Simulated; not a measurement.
# PtS2: the cell at several levels of theory

One table from this session's results is given with a row withheld; the runs are named, their logs left out.

Code: an electronic-structure code. PAW datasets, plane waves, zero pressure. Spin-unpolarised throughout. Whether this structure exists isn't addressed.

## The system as given

In-plane lattice: a = 3.621 Å, b = 3.621 Å, γ = 120.0°; thickness between the outer nuclei 2.94 Å. Pt has 6 S at 2.56 Å; S has 3 Pt at 2.56 Å.

As a file:

```
Pt S
1.0
     3.62073    0.00000    0.00000
    -1.81037    3.13564    0.00000
     0.00000    0.00000   18.00000
Pt S
1 2
Direct
  0.00000 0.00000 0.50000
  0.33333 0.66667 0.58174
  0.66667 0.33333 0.41826
```
The sheet repeats along a and b alone.

The first run:

Contents of input.yaml:

```yaml
crystal:
  lattice:
    - [3.6207302, 0.0, 0.0]
    - [-1.8103651, 3.1356443334, 0.0]
    - [0.0, 0.0, 18.0]
  atoms:
    - { symbol: Pt, position: [0.0, 0.0, 0.5] }
    - { symbol: S, position: [0.3333333333, 0.6666666667, 0.5817355761] }
    - { symbol: S, position: [0.6666666667, 0.3333333333, 0.4182644239] }
  periodic: [true, true, false]
kpoints:
  mp_grid: { grid: [12, 12, 1] }
hamiltonian:
  xc: pbe
scf:
  occupations: { method: fermi_dirac, width: 0.02 }
relax:
  f_tol: 0.005
  cell: {}
```

Steps of the session up to this table: PBE: cell and atoms; r2SCAN: cell and atoms; Relaxing with PBEsol; LDA: cell and atoms; HSE06: cell and atoms.

One table of the session follows, with a row left open; its other results are not shown here.

It belongs to the step «The cells side by side». 

| level | a (Å) | area (Å²/atom) |
| --- | --- | --- |
| PBE | 3.575 | 3.690 |
| r2SCAN | 3.538 | 3.613 |
| PBEsol | 3.537 | 3.612 |
| LDA | ? | ? |
| HSE06 | 3.527 | 3.592 |

**Question.** Estimate the row for LDA.

**Answer.** a (Å): 3.513; area (Å²/atom): 3.563. In the column «a (Å)» it is the lowest.

From the start to the first minimum the area moved by -2.5 %. LDA gives the smallest cell and PBE the largest; they differ by 3.6 % in area, a mean of 1.8 % in length. The meshes differ: PBE 12×12×1, r2SCAN 12×12×1, PBEsol 12×12×1, LDA 12×12×1, HSE06 6×6×1.

Caveats from the session: Warnings in the runs' records: band table not solved further, slab cell height set, xc potential rough in thin density.
